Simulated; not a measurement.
**How far is PAW off for Cu$_{2}$Te?**

```
Te Cu
1.0
     0.00000    3.08742    3.08742
     3.08742    0.00000    3.08742
     3.08742    3.08742    0.00000
Te Cu
1 2
Direct
  0.00000 0.00000 0.00000
  0.25000 0.25000 0.25000
  0.75000 0.75000 0.75000
```

Atom numbers follow the list: Te1, Cu2, Cu3.

The cell was built from the fluorite type and relaxed in the same program, and has space group Fm-3m; it needn't be a known or the stable phase.

No spin–orbit coupling, which matters for the heavy atoms here.

Levels of theory: DFT, PBE, PAW with the program's default frozen-core files, scalar-relativistic; DFT, PBE, all-electron PAW with datasets made for the crystal, scalar-relativistic; DFT, PBE, all-electron LAPW, scalar-relativistic.

For PAW: a Γ-centred 9×9×9 k mesh, Fermi–Dirac smearing of 0.08 eV, cutoff 420 eV, no spin polarisation. The crystal-made all-electron datasets (AE datasets) take a cutoff of 240 eV at this cell. LAPW targets a basis error of 1 meV/atom. The runs share mesh, smearing and spin set-up. Plane-wave (PAW) pressures include the program's estimate of the Pulay term.

Stress and pressure are positive in compression.

Levels count from the Fermi level.

```
                      quantity     PAW  AE datasets    LAPW
                pressure (GPa)   -0.03        -0.02   -0.02
highest filled level at U (eV)  -1.885       -1.885  -1.885
  lowest empty level at U (eV)   0.878        0.878   0.878
highest filled level at L (eV)  -0.012       -0.011  -0.012
  lowest empty level at L (eV)   3.302        3.302   3.302
highest filled level at K (eV)  -1.885       -1.885  -1.885
  lowest empty level at K (eV)   0.878        0.878   0.878
```

PAW's pressure differs from the LAPW value by about 0.01 GPa or less.

Run times: 3 timed runs behind this (inputs of 3 atoms) took 21 to 43 s of wall time each, on one thread (processor not recorded). The program was a development build.
